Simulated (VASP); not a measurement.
# Rh (R-3m) in VASP: notebook

One crystal, Rh, is run at these levels: r2SCAN; tasks: relaxation of cell and atoms, single point.

Program: VASP 6.6.1. These are calculated values, not measurements. Logs are shortened: lines on timing, memory, paths and dates and some standing lists are left out, and cuts for length are marked.

## Step 1: Starting point

The structure is trigonal, space group R-3m (No. 166). The conventional cell has a = 2.873 Å, b = 2.873 Å, c = 5.565 Å, α = 90.00°, β = 90.00°, γ = 120.00°. Rh (site symmetry -3m) has 6 Rh at 2.49 Å as nearest neighbours.

The cell was built by a generator and needn't be a form met in nature.

## Step 2: Relaxation of cell and atoms, r2SCAN

POSCAR

```
Rh
1.0
    1.4365265516      0.8293789913      1.8550285964
   -1.4365265516      0.8293789913      1.8550285964
    0.0000000000     -1.6587579825      1.8550285964
Rh
1
Direct
    0.0000000000      0.0000000000      0.0000000000
```

INCAR.step1

```
  PREC = Accurate
  ENCUT = 600
  ISMEAR = 0
  SIGMA = 0.1
  LREAL = F
  LASPH = T
  NELM = 100
  GGA = PE
  ALGO = Normal
  EDIFF = 1E-4
  LWAVE = T
  LCHARG = F
```

INCAR.step2

```
  PREC = Accurate
  ENCUT = 600
  EDIFF = 1E-6
  ISMEAR = 0
  SIGMA = 0.1
  LREAL = F
  LASPH = T
  NELM = 100
  ALGO = Normal
  ISIF = 3
  LWAVE = F
  LCHARG = F
  METAGGA = R2SCAN
  LMIXTAU = T
  IBRION = 2
  NSW = 90
  EDIFFG = -0.04
  ISTART = 1
```

KPOINTS

```
Automatic mesh
0
Gamma
  9 9 9
```

Potentials or basis: VASP PAW PBE potentials, release 64 (Rh_pv).

Run with:

```
$ cat potpaw_PBE.64/Rh_pv/POTCAR > POTCAR
$ cp INCAR.step1 INCAR
$ mpirun -np 1 vasp_std > vasp.out
$ cp INCAR.step2 INCAR
$ mpirun -np 1 vasp_std > vasp.out
```

OUTCAR:

```text
PREC = Accurate
   ENCUT = 600
   EDIFF = 1E-6
   ISMEAR = 0
   LREAL = F
   LASPH = T
   NELM = 100
   ISIF = 3
   METAGGA = R2SCAN
   IBRION = 2
   NSW = 90
   EDIFFG = -0.04
   ISTART = 1

 ion  position               nearest neighbor table
   1  0.000  0.000  0.000-

  LATTYP: Found a trigonal (rhomboedric) cell.
 ALAT       =     2.4884953563
 COS(alpha) =     0.3335253405

  Lattice vectors:

 A1 = (   1.4365265516,   0.8293789913,   1.8550285964)
 A2 = (  -1.4365265516,   0.8293789913,   1.8550285964)
 A3 = (   0.0000000000,  -1.6587579825,   1.8550285964)

Analysis of symmetry for initial positions (statically):
=====================================================================
 Subroutine PRICEL returns:
 Original cell was already a primitive cell.

 Routine SETGRP: Setting up the symmetry group for a
 trigonal (rhombohedral) supercell.

 Subroutine GETGRP returns: Found 12 space group operations
 (whereof 12 operations were pure point group operations)
 out of a pool of 12 trial point group operations.

The static configuration has the point symmetry D_3d.

Analysis of symmetry for dynamics (positions and initial velocities):
=====================================================================
 Subroutine PRICEL returns:
 Original cell was already a primitive cell.

 Routine SETGRP: Setting up the symmetry group for a
 trigonal (rhombohedral) supercell.

 Subroutine GETGRP returns: Found 12 space group operations
 (whereof 12 operations were pure point group operations)
 out of a pool of 12 trial point group operations.

The dynamic configuration has the point symmetry D_3d.

 Subroutine INISYM returns: Found 12 space group operations
 (whereof 12 operations are pure point group operations),
 and found     1 'primitive' translations

----------------------------------------------------------------------------------------

                                     Primitive cell

  volume of cell :      13.2608

  direct lattice vectors                    reciprocal lattice vectors
     1.436526552  0.829378991  1.855028596     0.348061788  0.200953567  0.179691749
    -1.436526552  0.829378991  1.855028596    -0.348061788  0.200953567  0.179691749
     0.000000000 -1.658757983  1.855028596     0.000000000 -0.401907134  0.179691749

  length of vectors
     2.488495356  2.488495356  2.488495356     0.440248190  0.440248190  0.440248190

  position of ions in fractional coordinates (direct lattice)
     0.000000000  0.000000000  0.000000000

  ion indices of the primitive-cell ions
   primitive index   ion index
                 1           1

----------------------------------------------------------------------------------------

 KPOINTS: Automatic mesh

Automatic generation of k-mesh.
 Grid dimensions read from file:
 generate k-points for:    9    9    9

 Generating k-lattice:

  Cartesian coordinates                     Fractional coordinates (reciprocal lattice)
     0.038673532  0.022328174  0.019965750     0.111111111 -0.000000000  0.000000000
    -0.038673532  0.022328174  0.019965750    -0.000000000  0.111111111  0.000000000
     0.000000000 -0.044656348  0.019965750     0.000000000  0.000000000  0.111111111

  Length of vectors
     0.048916466  0.048916466  0.048916466

  Shift w.r.t. Gamma in fractional coordinates (k-lattice)
     0.000000000  0.000000000  0.000000000

 Subroutine IBZKPT returns following result:
 ===========================================

 Found     85 irreducible k-points:

 Following reciprocal coordinates:
            Coordinates               Weight
  0.000000  0.000000  0.000000      1.000000
  0.111111  0.000000  0.000000      6.000000
  0.222222  0.000000  0.000000      6.000000
  0.333333  0.000000  0.000000      6.000000
  0.444444  0.000000  0.000000      6.000000
  0.111111  0.111111  0.000000      6.000000
[... 16 lines left out ...]
 -0.333333  0.333333  0.000000      6.000000
  0.444444  0.444444  0.000000      6.000000
 [... further k-points ...]
   k-points           NKPTS =     85   k-points in BZ     NKDIM =     85   number of bands    NBANDS=     11
   number of dos      NEDOS =    301   number of ions     NIONS =      1
   total plane-waves  NPLWV =   8000
   dimension x,y,z NGX =    20 NGY =   20 NGZ =   20
   dimension x,y,z NGXF=    40 NGYF=   40 NGZF=   40
   ions per type =               1
   NGX,Y,Z   is equivalent  to a cutoff of  13.36, 13.36, 13.36 a.u.
   NGXF,Y,Z  is equivalent  to a cutoff of  26.72, 26.72, 26.72 a.u.
 SYSTEM =  unknown system
   PREC   = accura    normal or accurate (medium, high low for compatibility)
   ISTART =      1    job   : 0-new  1-cont  2-samecut
   ICHARG =      0    charge: 1-file 2-atom 10-const
   ISPIN  =      1    spin polarized calculation?
   LNONCOLLINEAR =      F non collinear calculations
   LSORBIT =      F    spin-orbit coupling
   LASPH  =      T    aspherical Exc in radial PAW
   ENCUT  =  600.0 eV  44.10 Ry    6.64 a.u.   4.97  4.97  4.97*2*pi/ulx,y,z
   NELM   =    100;   NELMIN=  2; NELMDL=  0     # of ELM steps
   EDIFF  = 0.1E-05   stopping-criterion for ELM
   LREAL  =      F    real-space projection
   EDIFFG = -.4E-01   stopping-criterion for IOM
   NSW    =     90    number of steps for IOM
   IBRION =      2    ionic relax: 0-MD 1-quasi-New 2-CG
   NFREE  =      1    steps in history (QN), initial steepest desc. (CG)
   ISIF   =      3    stress and relaxation
   ISYM   =      2    0-nonsym 1-usesym 2-fastsym
   POTIM  = 0.5000    time-step for ionic-motion
   TEBEG  =    0.0;   TEEND  =   0.0 temperature during run
   PSTRESS=    0.0 pullay stress
   NELECT =      15.0000    total number of electrons
   NUPDOWN=      -1.0000    fix difference up-down
   EMIN   =  10.00;   EMAX   =-10.00  energy-range for DOS
   EFERMI =   0.00;   METHOD = LEGACY
   ISMEAR =     0;   SIGMA  =   0.10  broadening in eV -4-tet -1-fermi 0-gaus
   EFERMI_NEDOS =   21; number of points for ismear=-14 and -15
   IALGO  =     38    algorithm
   IMIX   =      4    mixing-type and parameters
     AMIX     =   0.40;   BMIX     =  1.00
     AMIX_MAG =   1.60;   BMIX_MAG =  1.00
  volume/ion in A,a.u.               =      13.26        89.49
  Fermi-wavevector in a.u.,A,eV,Ry     =   1.705751  3.223403 39.587346  2.909588
  Thomas-Fermi vector in A             =   2.784914
   LORBIT       =      0    0 simple, 1 ext, 2 COOP (PROOUT), +10 PAW based schemes
   METAGGA = R2SCAN    functional components
   LHFCALC =     F    Hartree Fock is set to
   AEXX    =    0.0000 exact exchange contribution
   IVDW    =     0    specifies the selected vdW correction
   LEPSILON=     F    determine dielectric tensor
   LRPA    =     F    only Hartree local field effects (RPA)
 conjugate gradient relaxation of ions
 non-spin polarized calculation
 Gauss-broadening in eV      SIGMA  =   0.10
  energy-cutoff  :      600.00
  volume of cell :       13.26
 maximum number of plane-waves:       455
   NGX =  9   NGY =  9   NGZ =  9

--------------------------------------- Ionic step        1  -------------------------------------------

 number of electron      14.9999998 magnetization

 Free energy of the ion-electron system (eV)
  ---------------------------------------------------
  ext. energy  EPLUGINS =         0.00000000
  ---------------------------------------------------
  free energy    TOTEN  =       -23.47435241 eV

  energy without entropy =      -23.46384464  energy(sigma->0) =      -23.46909852

------------------------ aborting loop because EDIFF is reached ----------------------------------------

  FORCE on cell =-STRESS in cart. coord.  units (eV):
  Direction    XX          YY          ZZ          XY          YZ          ZX
  --------------------------------------------------------------------------------------
  -------------------------------------------------------------------------------------
  Total        0.3526101      0.3526101      7.0854972     -0.0000000      0.0000000      0.0000000
  in kB       42.6026655     42.6026655    856.0760896     -0.0000000      0.0000000      0.0000000
  external PRESSURE =     313.7604735 kB  Pullay stress =       0.0000000 kB
[... 90 lines left out ...]
  energy  without entropy=      -23.8878548222  energy(sigma->0) =      -23.89188253

--------------------------------------- Ionic step        4  -------------------------------------------

 number of electron      15.0000001 magnetization

 E-fermi :   9.8375     XC(G=0): -14.4050

 val. band max:        9.8272205287   @ k =  -0.4444   0.1111   0.1111
 cond. band min:       9.8617188981   @ k =  -0.4444  -0.4444   0.1111
 fundamental gap:      0.0344983694
 Fermi energy:         9.8375318229

 k-point     1 :       0.0000    0.0000    0.0000
  band No.  band energies     occupation
      1     -37.6699      2.00000
      2     -37.6699      2.00000
      3     -37.6563      2.00000
      4       2.5374      2.00000
      5       6.6613      2.00000
      6       6.6613      2.00000
      7       8.0757      2.00000
      8       9.1596      2.00000
      9       9.1596      2.00000
     10      26.5050      0.00000
     11      27.5206      0.00000
[... 459 lines left out ...]
  energy  without entropy=      -24.1024033647  energy(sigma->0) =      -24.10573741

--------------------------------------- Ionic step        8  -------------------------------------------

 number of electron      15.0000007 magnetization

 Free energy of the ion-electron system (eV)
  ---------------------------------------------------
  ext. energy  EPLUGINS =         0.00000000
  ---------------------------------------------------
  free energy    TOTEN  =       -24.12698150 eV

  energy without entropy =      -24.11982207  energy(sigma->0) =      -24.12340179

 E-fermi :  11.6316     XC(G=0): -15.1978

 val. band max:       11.6256472701   @ k =  -0.3333  -0.4444   0.1111
 cond. band min:      11.6551247115   @ k =  -0.3333   0.3333   0.0000
 fundamental gap:      0.0294774414
 Fermi energy:        11.6316340353

 k-point     1 :       0.0000    0.0000    0.0000
  band No.  band energies     occupation
      1     -36.0949      2.00000
      2     -36.0949      2.00000
      3     -36.0947      2.00000
      4       3.5340      2.00000
      5       8.5175      2.00000
      6       8.5363      2.00000
      7       8.5363      2.00000
      8      10.6295      2.00000
      9      10.6295      2.00000
     10      28.4297      0.00000
     11      29.0527      0.00000
[... 350 lines left out ...]
  FREE ENERGIE OF THE ION-ELECTRON SYSTEM (eV)
  ---------------------------------------------------
  free  energy   TOTEN  =       -24.1269814990 eV

  energy  without entropy=      -24.1198220744  energy(sigma->0) =      -24.12340179

 reached required accuracy - stopping structural energy minimisation
```

Wall time 3.8 min (1 thread of Intel Xeon Platinum 8488C (Sapphire Rapids), shared host); peak memory 0.15 GiB.

Results:

| Item | Value |
| --- | --- |
| Free energy | -24.1270 eV |
| Relaxed volume | 13.77 Å³/atom |
| Relaxed cell | a = 2.692 Å, b = 2.692 Å, c = 2.692 Å, α = 59.93°, β = 59.93°, γ = 59.93° |
| Space group after relaxing (to 0.05 Å) | Fm-3m (No. 225) |
| Energy gained by relaxing | 652.6 meV/atom |
| Ionic steps | 8 |
| Pressure after relaxing | 0.2 GPa |
| Band gap on the k mesh | none (metal or under the smearing width) |

The path:
```
step  energy change (eV)  largest force (eV/Å)  pressure (GPa)  volume (Å³)
   1              0.0000                0.0000           31.38        13.26
   2              0.1054                0.0000          -37.60        18.40
   3             -0.4216                0.0000          -20.64        15.41
   4             -0.4239                0.0000          -18.37        15.27
   5             -0.5066                0.0000           15.94        13.27
   6             -0.6440                0.0000           -6.08        14.10
   7             -0.6347                0.0000           10.59        13.32
   8             -0.6526                0.0000            0.17        13.77
```

Final structure:
```
Rh
1.0
     1.34453    0.77627    2.19895
    -1.34453    0.77627    2.19895
     0.00000   -1.55253    2.19895
Rh
1
Cartesian
  0.0000 0.0000 0.0000
```

Caveat: the PAW data sets were made with another functional, which shifts forces and pressure a little.

## Step 3: Single point, r2SCAN

This run uses another cell than the first one, of 14.94 Å³/atom, 1.127 times its volume.

POSCAR

```
Rh
1.0
    2.6158873969      0.0000000000      0.0000000000
   -1.3079436985      2.2654249391      0.0000000000
    0.0000000000      0.0000000000      2.5211089485
Rh
1
Direct
    0.0000000000      0.0000000000      0.0000000000
```

INCAR.step1

```
PREC     = Accurate       # precision mode
ENCUT    = 520            # plane-wave cutoff, eV
ISMEAR   = 0              # smearing method
SIGMA    = 0.1            # smearing width, eV
LREAL    = False          # projectors in reciprocal space
LASPH    = True           # aspherical terms in the spheres
NELM     = 100            # most SCF steps
NBANDS   = 14             # bands
GGA      = PE             # functional
ALGO     = Normal         # electronic algorithm
EDIFF    = 1E-4           # SCF threshold, eV
LWAVE    = True           # write WAVECAR
LCHARG   = False          # write CHGCAR
```

INCAR.step2

```
PREC     = Accurate       # precision mode
ENCUT    = 520            # plane-wave cutoff, eV
EDIFF    = 1E-6           # SCF threshold, eV
ISMEAR   = 0              # smearing method
SIGMA    = 0.1            # smearing width, eV
LREAL    = False          # projectors in reciprocal space
LASPH    = True           # aspherical terms in the spheres
NELM     = 100            # most SCF steps
ALGO     = Normal         # electronic algorithm
ISIF     = 2              # what is computed and relaxed
LWAVE    = False          # write WAVECAR
LCHARG   = False          # write CHGCAR
METAGGA  = R2SCAN         # meta-GGA
LMIXTAU  = True         
NBANDS   = 14             # bands
ISTART   = 1
```

KPOINTS

```
regular mesh
0
Gamma
  24 24 22
```

Potentials or basis: VASP PAW PBE potentials, release 64 (Rh_pv).

Run with:

```
$ cat potpaw_PBE.64/Rh_pv/POTCAR > POTCAR
$ cp INCAR.step1 INCAR
$ mpirun -np 1 vasp_std > vasp.out
$ cp INCAR.step2 INCAR
$ mpirun -np 1 vasp_std > vasp.out
```

Wall time 4.2 min (1 thread of Intel Xeon Platinum 8488C (Sapphire Rapids), shared host); peak memory 0.24 GiB.

The run converged. Its results:

```yaml
Free_energy: -23.6413 eV
Pressure: 1.1 GPa
Band_gap_on_the_k_mesh: none (metal or under the smearing width)
```

Stress tensor (GPa, compression positive):
```
1.11 0.00 0.00
0.00 1.11 0.00
0.00 0.00 0.95
```

Levels at points of the mesh, in eV from the Fermi level:
| k point | band 6 | band 7 | band 8 | band 9 | band 10 | band 11 |
| --- | --- | --- | --- | --- | --- | --- |
| (0.00, 0.00, 0.00) | -2.74 | -2.74 | 0.90 | 0.90 | 17.27 | 17.32 |
| (0.50, 0.00, 0.00) | -1.49 | 0.40 | 1.16 | 1.35 | 8.49 | 15.86 |
| (0.00, 0.00, 0.50) | -2.27 | -1.13 | -1.13 | -0.04 | 6.75 | 18.00 |
| (0.50, 0.00, 0.50) | -2.03 | 1.53 | 2.31 | 7.10 | 7.34 | 16.14 |

Caveat: the PAW data sets were made with another functional, which shifts forces and pressure a little.
